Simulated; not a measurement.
**A B–B split interstitial in zincblende BP, 17 atoms, charge +3**

Aim: a base single point, then the same cell under other settings, to see what each one moves.

Program: an electronic-structure code, PAW, plane waves. These are calculated values, not measurements.

2 further runs of the same task are left out: 2 that didn't finish.

### 1 The starting cell

17 atoms (9 B, 8 P); a = 9.040 Å, b = 4.520 Å, c = 4.520 Å, α = 90.00°, β = 90.00°, γ = 90.00°. All atoms were shaken off their sites by about 0.02 Å along each axis. Defect site 1: (0.500, 0.500, 0.500).

### 2 PBEsol single point

The input, in.yaml:

```yaml
crystal:
  lattice:
    - [9.040378, 0.000000, 0.000000]
    - [0.000000, 4.520189, 0.000000]
    - [0.000000, 0.000000, 4.520189]
  atoms:
    - { symbol: B, position: [0.003409, 0.003993, 0.991374] }
    - { symbol: B, position: [0.497197, 0.997877, 0.004397] }
    - { symbol: B, position: [0.249933, 0.510111, 0.001973] }
    - { symbol: B, position: [0.753223, 0.496664, 0.004386] }
    - { symbol: B, position: [0.247935, 0.007484, 0.500460] }
    - { symbol: B, position: [0.749309, 0.001491, 0.500670] }
    - { symbol: B, position: [0.999602, 0.505177, 0.496710] }
    - { symbol: B, position: [0.426399, 0.349948, 0.499383] }
    - { symbol: B, position: [0.571039, 0.645290, 0.496610] }
    - { symbol: P, position: [0.126864, 0.250690, 0.246255] }
    - { symbol: P, position: [0.627312, 0.244024, 0.257207] }
    - { symbol: P, position: [0.374464, 0.746873, 0.251854] }
    - { symbol: P, position: [0.874543, 0.744625, 0.246788] }
    - { symbol: P, position: [0.375922, 0.254559, 0.750851] }
    - { symbol: P, position: [0.875480, 0.253500, 0.750294] }
    - { symbol: P, position: [0.125510, 0.753187, 0.753225] }
    - { symbol: P, position: [0.624310, 0.748912, 0.753153] }
kpoints:
  mp_grid: { grid: [2, 2, 2], shift: [0.5, 0.5, 0.5] }
hamiltonian:
  xc: pbesol
total_charge: 3
scf:
  occupations: { method: fermi_dirac, width: 0.01 }
output:
  forces: true
  eigenvalues: true
  populations: true
  charged_corrections: { epsilon: 11 }
```

Launch:

```sh
> dft run in.yaml --threads 8 --pin off --max-ram 13300MiB --runs-dir r --events-out ev --progress --plain
```

Output:

```text
Pseudopotentials: kind: paw
Functional definition: PBEsol
  exchange = pbesol_x
  correlation = pbesol_c
Crystal: 17 atoms, lattice volume = 184.714 Å³
Basis set: ecut = 420 eV, 3639 PW (Γ), exchange–correlation on 128×64×64 points (8 copies of the dense FFT grid, shifted against one another)
Bands: 49, of which v1, the nominal top of the filled ones, is band 32 counted from 1 (31 counted from 0)
Symmetry: 1 space group operations
Space group: P1 (ITA 1), of the structure as read, at distance tolerance 5.7e-5 Å
k-points: 4 of 8 (time reversal used)
Non-local potential: B, projectors of the file, l = 0: 2, l = 1: 2, l = 2: 1
Non-local potential: P, projectors of the file, l = 0: 2, l = 1: 2, l = 2: 2
PAW form: soft (Blöchl's): semilocal exchange-correlation on the pseudo side does not see the compensation charge
PAW frozen core: B, regenerated for the run's functional, and the local potential with it (the file was generated under x = pbe(κ = 0.804, μ = 0.2195149727645171), c = pbe(β = 0.06672455060314922))
PAW frozen core: P, regenerated for the run's functional, and the local potential with it (the file was generated under x = pbe(κ = 0.804, μ = 0.2195149727645171), c = pbe(β = 0.06672455060314922))
PAW one-centre angular grid: B, 110 points (default); XC on 64 Gauss nodes
PAW one-centre angular grid: P, 110 points (default); XC on 64 Gauss nodes
Initial density: superposition of atomic densities (neutral atoms scaled as one to the charged cell's electrons: chi_scale 0, normalization atom), corrected by the library's trained network
Initial wavefunctions: pseudopotential atomic-orbital guess
Functional: x = pbesol(κ = 0.804, μ = 0.12345679012345678), c = pbesol(β = 0.046)
SCF iter   1: F=—  HF=-7311.379074 eV  |F-HF|=—  |Δ(HF+E_count)|=         —  Δρ=1.65e-2  dr2=1.01e0  ethr=1.77e-3  ⟨swp⟩=7.5  Hψ=1010  notcnv=0  defer=20
preconditioner: auto → Resta (q_TF=auto, 2.287 Å⁻¹)  ε∞=5.4  [insulator: Δε(μ)=0.631 eV  Ē_g=10.426 eV  σ=0.010 eV  W_gap=1.00  n_scr=38 (ndim 8)  ℏωp=21.9 eV  f_vac=0.000  D(μ)=0.00/eV (n_scr^D=0)  ε∞_Penn≈5.4]
SCF iter   2: F=—  HF=-7311.206493 eV  |F-HF|=—  |Δ(HF+E_count)|=   1.73e-1  Δρ=8.22e-3  dr2=2.01e-1  ethr=1.57e-3  ⟨swp⟩=1.0  Hψ=228  notcnv=0  defer=34
SCF iter   3: F=—  HF=-7311.157061 eV  |F-HF|=—  |Δ(HF+E_count)|=   4.94e-2  Δρ=1.13e-3  dr2=2.47e-3  ethr=3.15e-4  ⟨swp⟩=3.5  Hψ=322  notcnv=0  defer=38
SCF iter   4: F=—  HF=-7311.156682 eV  |F-HF|=—  |Δ(HF+E_count)|=   3.78e-4  Δρ=2.17e-4  dr2=1.30e-4  ethr=3.86e-6  ⟨swp⟩=3.0  Hψ=291  notcnv=0  defer=38
SCF iter   5: F=—  HF=-7311.156674 eV  |F-HF|=—  |Δ(HF+E_count)|=   8.34e-6  Δρ=4.99e-5  dr2=3.76e-6  ethr=2.03e-7  ⟨swp⟩=3.0  Hψ=280  notcnv=0  defer=38
SCF iter   6: F=—  HF=-7311.156675 eV  |F-HF|=—  |Δ(HF+E_count)|=   7.86e-7  Δρ=8.20e-6  dr2=2.13e-7  ethr=5.88e-9  ⟨swp⟩=3.0  Hψ=324  notcnv=0  defer=38
SCF iter   7: F=-7311.156675 eV  HF=-7311.156675 eV  |F-HF|=1.79e-9  |Δ(HF+E_count)|=   3.49e-8  Δρ=1.66e-6  dr2=5.37e-9  ethr=1.56e-10  ⟨swp⟩=16.0  Hψ=1170  notcnv=0
SCF 1 converged in 7 iterations: F = -7311.156675 eV  dr2 = 5.37e-9
SCF converged after 7 iterations
Free energy (F): -7311.156675 eV
Harris-Foulkes:  -7311.156675 eV  (|F-HF|=1.79e-9)
Internal energy: -7311.156675 eV  (E = F + TS)
E sigma→0 (E₀):  -7311.156675 eV
Fermi energy:    9.182766 eV
--- Per-component energies (eV) ---
  E_band       = 183.746874
  E_kinetic    = 995.299495
  E_local      = -604.314446  (includes V_loc(G=0)·N_el)
  E_nonlocal   = 383.208935
  E_hartree    = 151.896367
  E_xc         = -759.837338
  E_vxc        = -807.166909  (∫ρ·V_xc dr)
  E_paw        = -5114.110799  (= ΣΔE_a)
  E_vpaw       = -87.072650  (= ΣTr[D̂ρ^β])
  E_aug_tail   = 0.000000  (compensation charges beyond the density's cutoff)
  E_ewald      = -2363.800056
  E_core_change = 0.501167  (= ΣΔE_core)
  E_smearing   = -0.000000  (= −TS)
  E_closure    = 0.000000  (closes the sum)
  E_deformation_potential = 51.511196  (in the stress; not in F)
  Σ components = -7311.156675   (vs F -7311.156675, Δ=0.00e0)
--- Forces (eV/Å), atoms counted from 1 ---
  atom   1  B     -0.57056450    -0.15121597     1.05878794
  atom   2  B      0.43434398     0.21358456    -0.04423698
  atom   3  B     -0.68657100    -0.84220903    -0.34279050
  atom   4  B      0.11668092     0.15611127    -0.38596931
  atom   5  B      0.15269370    -0.74199496    -1.44810689
  atom   6  B      0.88494755    -0.11768109    -1.02615412
  atom   7  B      0.38321379    -0.32444039    -0.04662210
  atom   8  B     15.25869477    14.25395119   -35.15757011
  atom   9  B    -13.16720230   -12.93861724   -28.99630906
  atom  10  P     -0.79020635     0.31328062    -0.42281311
  atom  11  P     -0.62714986     0.58238642     0.39171883
  atom  12  P     -0.00767153     0.36069053     1.43370498
  atom  13  P      0.58904876     1.13593664    -0.35727021
  atom  14  P    -13.70489478   -13.41159760    35.69225244
  atom  15  P      0.12055540    -0.55805426     0.34606806
  atom  16  P     -0.07500359     0.30596035     0.01530460
  atom  17  P     11.68908588    11.76391793    29.28996741
  max |Σ_I F_I| component: 3.81e-5 eV/Å
--- Charged-cell corrections in eV (Makov–Payne, q = +3.000 e, ε = 11.000) ---
  F (periodic)     = -7311.156675  (uncorrected; the corrections below are reported, never added to it)
  E_corr1          = +2.353395  (monopole, q²α_M/2εL)
  F Makov-Payne    = -7308.803280  (F + E_corr1; no measured alignment; for a localised charge, not one spread in a band: unchecked)
--- Band table (eV) ---
  k-point 0: bands = ["-5.8264", "-4.6006", "-3.5255", "-3.2062", "-2.8339", "-1.6894", "-1.6159", "-1.4065", "0.6720", "1.0663", "1.3361", "2.0022", "2.2089", "2.5472", "3.2396", "3.7404", "3.9890", "4.1632", "4.7472", "4.9407", "5.4111", "5.6096", "5.9680", "6.1522", "6.2512", "6.4621", "6.6525", "6.7990", "7.6517", "7.9751", "8.1491", "8.8609", "9.3902", "10.1780", "10.6224", "11.8928", "12.2448", "12.3915", "13.0269", "13.3522", "13.6797", "13.9214", "14.0678", "14.4364", "14.5239", "14.7946", "15.1004", "15.8471", "15.9750"]
  k-point 1: bands = ["-5.8258", "-4.6005", "-3.5270", "-3.2122", "-2.8360", "-1.7150", "-1.5531", "-1.4274", "0.6582", "1.1458", "1.2748", "1.9957", "2.2023", "2.5799", "3.2155", "3.6384", "3.9919", "4.2557", "4.8034", "4.8783", "5.4508", "5.6351", "5.8285", "6.1027", "6.2282", "6.4711", "6.6633", "6.9126", "7.6494", "7.9933", "8.1672", "8.8618", "9.4757", "10.1604", "10.5698", "11.8912", "12.2382", "12.3899", "13.0467", "13.3196", "13.6662", "13.8447", "14.1020", "14.4325", "14.6198", "14.8615", "15.0858", "15.8876", "15.9691"]
  k-point 2: bands = ["-5.8266", "-4.5868", "-3.6036", "-3.1849", "-2.7670", "-1.7149", "-1.5390", "-1.4838", "0.6844", "1.0954", "1.3197", "1.9034", "2.3125", "2.4854", "3.3517", "3.5504", "3.9905", "4.3633", "4.7483", "4.9213", "5.4056", "5.6439", "5.8991", "6.0900", "6.2834", "6.4603", "6.5363", "6.8507", "7.5125", "7.9358", "8.2946", "8.9391", "9.4818", "10.1259", "10.6449", "11.9261", "12.2411", "12.6607", "12.9889", "13.2878", "13.4420", "13.9230", "14.1939", "14.5700", "14.6729", "14.9121", "15.0051", "15.3244", "15.6396"]
  k-point 3: bands = ["-5.8274", "-4.5866", "-3.5910", "-3.1805", "-2.7945", "-1.7136", "-1.5856", "-1.4135", "0.6979", "1.0502", "1.2566", "1.9446", "2.2946", "2.5053", "3.3633", "3.5873", "4.0265", "4.3720", "4.7493", "4.9782", "5.4361", "5.6270", "5.8949", "6.0401", "6.2330", "6.4736", "6.5131", "6.8494", "7.5194", "7.8415", "8.2891", "8.9751", "9.4466", "10.1350", "10.7145", "11.8626", "12.2907", "12.6458", "13.0455", "13.2665", "13.3907", "13.9391", "14.2605", "14.4875", "14.7545", "14.8669", "15.0353", "15.4167", "15.6412"]
--- Löwdin populations: 17 sites ---
  site symbol       q [e]
     0      B      3.5505
     1      B      3.4812
     2      B      3.5264
     3      B      3.5169
     4      B      3.4632
     5      B      3.4891
     6      B      3.5075
     7      B      3.3115
     8      B      3.2839
     9      P      4.0909
    10      P      4.0374
    11      P      4.0411
    12      P      4.0955
    13      P      3.9175
    14      P      4.0765
    15      P      4.0660
    16      P      3.9445
  spilling = 0.009381 (of n_electrons = 64.000000)
```

Run time: 1.4 s. Hardware: 8 threads of AMD EPYC 7R43, shared host; peak memory 0.53 GiB.

Spacing of the frontier levels at a 2×2×2 mesh: 0.42 eV (8.975 to 9.390 eV).

### 3 Changed settings: functional RPBE

Edit in.yaml of step 2 so:

```diff
@@ -26,3 +26,3 @@
 hamiltonian:
-  xc: pbesol
+  xc: rpbe
 total_charge: 3
@@ -30,2 +30,3 @@
   occupations: { method: fermi_dirac, width: 0.01 }
+  max_iter: 50
 output:
@@ -33,3 +34,2 @@
   eigenvalues: true
-  populations: true
-  charged_corrections: { epsilon: 11 }
+  stress: true
```

Launch:

```sh
> dft run in.yaml --threads 8 --pin off --max-ram 13300MiB --runs-dir r --events-out ev --progress --plain
```

Output (excerpt; [...] marks lines left out):

```text
[... 1 set-up line as earlier in the session ...]
Functional definition: RPBE
[...]
Crystal: 17 atoms, lattice volume = 184.714 Å³
Basis set: ecut = 420 eV, 3639 PW (Γ), exchange–correlation on 128×64×64 points (8 copies of the dense FFT grid, shifted against one another)
Bands: 49, of which v1, the nominal top of the filled ones, is band 32 counted from 1 (31 counted from 0)
[... 2 set-up lines as earlier in the session ...]
k-points: 4 of 8 (time reversal used)
[...]
SCF iter   1: F=—  HF=-7500.894166 eV  |F-HF|=—  |Δ(HF+E_count)|=         —  Δρ=1.68e-2  dr2=1.11e0  ethr=1.77e-3  ⟨swp⟩=7.5  Hψ=1009  notcnv=0  defer=20
[...]
SCF iter   7: F=-7500.677428 eV  HF=-7500.677428 eV  |F-HF|=3.94e-8  |Δ(HF+E_count)|=   1.17e-6  Δρ=3.67e-6  dr2=2.48e-8  ethr=1.56e-10  ⟨swp⟩=10.5  Hψ=831  notcnv=0
[...]
SCF converged after 7 iterations
Free energy (F): -7500.677428 eV
[...]
E sigma→0 (E₀):  -7500.677428 eV
Fermi energy:    9.341537 eV
[...]
--- Forces (eV/Å), atoms counted from 1 ---
  atom   1  B     -0.58724373    -0.15643523     1.05753714
  atom   2  B      0.44367412     0.21752635    -0.07100073
  atom   3  B     -0.72054541    -0.86605441    -0.34629458
  atom   4  B      0.13300686     0.16380107    -0.39378548
  atom   5  B      0.11709115    -0.78548686    -1.46148217
  atom   6  B      0.93261810    -0.09798953    -1.03332490
  atom   7  B      0.38637342    -0.33439547    -0.05838840
  atom   8  B     15.41815150    14.41847762   -35.48405269
[...]
--- Stress (GPa, compression-positive) ---
       26.113912       9.222792      -0.539788
        9.222792      27.942808      -1.761813
       -0.539789      -1.761812      82.998163
  P = ⅓ Tr σ = 45.6850 GPa (456.850 kbar)
--- Band table (eV) ---
[...]
```

It took 1 s on 8 threads of AMD EPYC 7R43, shared host; peak memory 0.52 GiB.

Against the first run: forces by 0.110 eV/Å rms; frontier spacing 0.43 eV (base 0.42). Total energies of different functionals, charges or dispersion terms don't compare.

### 4 Changed settings: mixing beta 0.1, 60 extra bands, density threshold 1e-09 eV

Edit in.yaml of step 3 so:

```diff
@@ -26,3 +26,3 @@
 hamiltonian:
-  xc: rpbe
+  xc: pbesol
 total_charge: 3
@@ -30,3 +30,6 @@
   occupations: { method: fermi_dirac, width: 0.01 }
-  max_iter: 50
+  max_iter: 60
+  n_extra_bands: 60
+  convergence: { dr2_threshold: 1e-09 }
+  mixing: { beta: 0.1 }
 output:
```

Launch:

```sh
> dft run in.yaml --threads 8 --pin off --max-ram 13300MiB --runs-dir r --events-out ev --progress --plain
```

Output (excerpt; [...] marks lines left out):

```text
scf.n_extra_bands = 60 over 32 filled bands (N_el = 64.0): the run solves 92 bands
[... 2 set-up lines as earlier in the session ...]
[...]
Crystal: 17 atoms, lattice volume = 184.714 Å³
Basis set: ecut = 420 eV, 3639 PW (Γ), exchange–correlation on 128×64×64 points (8 copies of the dense FFT grid, shifted against one another)
Bands: 92, of which v1, the nominal top of the filled ones, is band 32 counted from 1 (31 counted from 0)
[... 2 set-up lines as earlier in the session ...]
k-points: 4 of 8 (time reversal used)
[...]
SCF iter   1: F=—  HF=-7311.380037 eV  |F-HF|=—  |Δ(HF+E_count)|=         —  Δρ=1.65e-2  dr2=9.69e-1  ethr=1.77e-3  ⟨swp⟩=7.0  Hψ=2202  notcnv=0  defer=152
[...]
SCF iter  12: F=-7311.156675 eV  HF=-7311.156675 eV  |F-HF|=3.30e-10  |Δ(HF+E_count)|=  6.18e-11  Δρ=2.07e-7  dr2=3.92e-10  ethr=1.56e-12  ⟨swp⟩=3.0  Hψ=714  notcnv=0
[...]
SCF converged after 12 iterations
Free energy (F): -7311.156675 eV
[...]
E sigma→0 (E₀):  -7311.156675 eV
Fermi energy:    9.182770 eV
[...]
--- Forces (eV/Å), atoms counted from 1 ---
  atom   1  B     -0.57057216    -0.15121842     1.05878216
  atom   2  B      0.43434877     0.21358722    -0.04423238
  atom   3  B     -0.68658873    -0.84221441    -0.34278351
  atom   4  B      0.11668873     0.15611411    -0.38596570
  atom   5  B      0.15268769    -0.74199936    -1.44810464
  atom   6  B      0.88495096    -0.11767873    -1.02615630
  atom   7  B      0.38320725    -0.32444129    -0.04661747
  atom   8  B     15.25869157    14.25394710   -35.15757465
[...]
--- Stress (GPa, compression-positive) ---
       19.766527       9.032290      -0.551170
        9.032290      21.657123      -1.753242
       -0.551170      -1.753242      76.239272
  P = ⅓ Tr σ = 39.2210 GPa (392.210 kbar)
--- Band table (eV) ---
[...]
```

Run time: 2.1 s. Hardware: 8 threads of AMD EPYC 7R43, shared host; peak memory 0.64 GiB.

Against the first run: energy 0.0 meV/atom; forces by 0.000 eV/Å rms; frontier spacing 0.42 eV (base 0.42).

[end of part 1 of 2]
